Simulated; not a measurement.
Method: DFT PBE, scalar-relativistic, plane waves, PAW. Settings: cutoff 420 eV, Γ-centred meshes spaced at most about 0.3 Å⁻¹, and about 0.25 Å⁻¹ or finer for metals (2π included), Gaussian smearing. Spin is collinear in cells that carry moments; the others ran without spin or lost their moments.

Each guess is relaxed in cell and atoms at zero pressure, on a coarse mesh first where it starts far from rest and then on a converged one. The steps can't lower the symmetry of the start, but it can rise. Energies are static (0 K, no zero-point motion).

Two unrelaxed guesses for Si₂F₃:

Guess 1.

```xyz
5
Lattice="4.2595 0.0000 0.0000 0.0000 4.2595 0.0000 0.0000 0.0000 4.2595" Properties=species:S:1:pos:R:3 pbc="T T T"
Si    0.0000    0.0000    0.0000
Si    2.1297    2.1297    2.1297
F     0.0000    2.1297    2.1297
F     2.1297    0.0000    2.1297
F     2.1297    2.1297    0.0000
```

Guess 2.

```xyz
5
Lattice="2.6948 -1.5568 0.0000 2.6948 1.5568 0.0000 -0.0222 0.0000 7.7219" Properties=species:S:1:pos:R:3 pbc="T T T"
Si    3.5872    0.0000    2.3966
Si    1.7802    0.0000    5.3252
F    -0.0111    0.0000    3.8609
F     3.5830    0.0000    6.3601
F     1.7844    0.0000    1.3618
```

**Question.** Which guess leads to the lower structure, and by how much?

**Answer.** Guess 2 ends lower, by 0.39 eV/atom. Guess 1: Pm-3m at 15.5 Å³/atom → Pm-3m at 15.3 Å³/atom; Guess 2: C2/m at 13.0 Å³/atom → C2/m at 13.3 Å³/atom. Counting F atoms around Si (those within 1.25 times the shortest such distance or 1.15 times the sum of covalent radii, 1.27 where that leaves under three; a plus sign parts nearer from farther groups; the shortest distance is added where it exceeds 1.18 times the sum of covalent radii; a slash parts the counts of unlike sites), the end of guess 1 has Si 6 from 2.1 Å/12 from 3.0 Å and the end of guess 2 has Si 2+2. End of guess 1. Conventional cell: a = 4.246 Å. Around Si on its first site lie 6 F at 2.12 Å; Si on its second site has 12 F at 3.00 Å (long against the sum of covalent radii); F has 2 Si at 2.12 Å, 4 Si at 3.00 Å and 8 F at 3.00 Å. End of guess 2. Conventional cell: a = 5.011 Å, b = 2.646 Å, c = 10.077 Å, β = 96.9°. Around Si lie 2 F at 1.96 Å and 2 F at 2.33 Å; around F on a site of symmetry 2/m lie 4 Si at 2.33 Å and 2 F at 2.65 Å; F on a site of symmetry m is surrounded by 2 Si at 1.96 Å.

Ends held by symmetry can be saddle points. Neither end is the lowest form computed: that has space group R-3m (No. 166) and lies 255 meV/atom below the better end. Weakly bound directions are ill-defined at this level, which has no dispersion term (C2/m), and this can change margins and order among such cells. In C2/m an odd number of electrons in the primitive cell allows no gap without spin; a larger cell or a magnetic state could open one. A magnetic state wasn't ruled out in cells without spin, among them C2/m. The magnetic state reached may not be the lowest. Some types were kept out of the candidates beforehand, so the set may lack a known form.
